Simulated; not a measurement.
The calculation used DFT PBE, scalar-relativistic, plane waves, PAW. Settings: cutoff 420 eV, Γ-centred meshes spaced at most about 0.3 Å⁻¹, and about 0.25 Å⁻¹ or finer for metals (2π included), Gaussian smearing. No spin polarisation.

All energies are static (0 K, no zero-point motion).

Question: Order these relaxed structures of Ag2PdS2 by energy, lowest first, with the energy over the lowest of them.
A.

Space group Pnnm (No. 58). a = 5.204 Å, b = 10.702 Å, c = 3.492 Å, α = 90.00°, β = 90.00°, γ = 90.00°
```csv
atom,site,symmetry,x,y,z
Ag,4g,..m,0.9730,0.6331,0.0000
Pd,2b,..2/m,0.0000,0.0000,0.5000
S,4g,..m,0.8649,0.8657,0.0000
```

B.

Space group Pmmn:1 (No. 59). a = 5.116 Å, b = 8.306 Å, c = 4.977 Å, α = 90.00°, β = 90.00°, γ = 90.00°
| atom | site | symmetry | x | y | z |
| --- | --- | --- | --- | --- | --- |
| Ag | 4e | m.. | 0.0000 | 0.6868 | 0.7507 |
| Pd | 2b | mm2 | 0.0000 | 0.5000 | 0.2662 |
| S | 4e | m.. | 0.0000 | 0.2261 | 0.2428 |

Answer: A (0 meV/atom), B (162 meV/atom). Counting S atoms around Ag and Pd (those within 1.25 times the shortest such distance or 1.15 times the sum of covalent radii): A has Ag 3, Pd 4; B has Ag 4, Pd 2. Both come from invented guesses.

Cells relaxed within their symmetry can be saddle points. Some structure types and database cells were kept out of the candidates from the start, so a known form may be missing.
